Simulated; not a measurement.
**Ta₃N₅ — electric field gradients**

The cell is a diffraction structure from the COD whose atoms were relaxed with PBE, the cell held.

```
CELL_PARAMETERS angstrom
1.94310 -5.10590 0.00000
1.94310 5.10590 0.00000
0.00000 0.00000 10.26240
ATOMIC_POSITIONS crystal
Ta 0.80167 0.19833 0.75000
Ta 0.19833 0.80167 0.25000
Ta 0.86626 0.13374 0.05967
Ta 0.13374 0.86626 0.55967
Ta 0.13374 0.86626 0.94033
Ta 0.86626 0.13374 0.44033
N 0.23633 0.76367 0.75000
N 0.76367 0.23633 0.25000
N 0.95302 0.04698 0.62004
N 0.04698 0.95302 0.12004
N 0.04698 0.95302 0.37996
N 0.95302 0.04698 0.87996
N 0.69051 0.30949 0.57337
N 0.30949 0.69051 0.07337
N 0.30949 0.69051 0.42663
N 0.69051 0.30949 0.92663
```

Sites (sets of like atoms) are named by element and the number of their first atom in this list.

Method: Kohn–Sham DFT, r2SCAN, plane waves and PAW (field gradients read without the response of the frozen cores, which leaves them typically 4 to 6 % off), scalar-relativistic, 500 eV cutoff, Γ-centred 8×8×3 k-points, Fermi–Dirac smearing 0.02 eV.

Conventions: |V_zz| ≥ |V_yy| ≥ |V_xx|, η = (V_xx − V_yy)/V_zz, C_Q = eQV_zz/h. ν_Q = 3|C_Q|/[2I(2I − 1)].

¹⁸¹Ta: I = 7/2, Q = 3170 mb; N-14: I = 1, Q = 20.44 mb. Nuclear quadrupole moments: year-2017 set (Pyykkö).

Question: Give the quadrupolar parameters of the distinct sites.

Answer: 

```csv
site,atoms (order as listed),first shell,C_Q (MHz),η,ν_Q (MHz)
Ta1,"1, 2",6 N at 2.04–2.14 Å,-751,0.13,53.6
Ta3,"3, 4, 5, 6",6 N at 1.95–2.26 Å,739,0.68,52.8
N7,"7, 8",4 Ta at 2.05–2.22 Å,0.357,0.23,0.536
N9,"9, 10, 11, 12",3 Ta at 1.95–2.05 Å,-1.21,0.81,1.81
N13,"13, 14, 15, 16",4 Ta at 2.03–2.26 Å,0.317,0.06,0.476
```

Without spin–orbit coupling the gradients at and beside Ta can be off by some per cent, at some sites by more.

The run took 88 s of wall time (88 s of CPU time) and 1.3 GiB at its peak, on 1 thread of Intel Xeon Platinum 8259CL CPU @ 2.50GHz (Skylake/Cascade Lake) (x86_64; 8 cores open to the job, memory cap 3.0 GiB, no GPU), a shared host with a load of 0.2 a core.
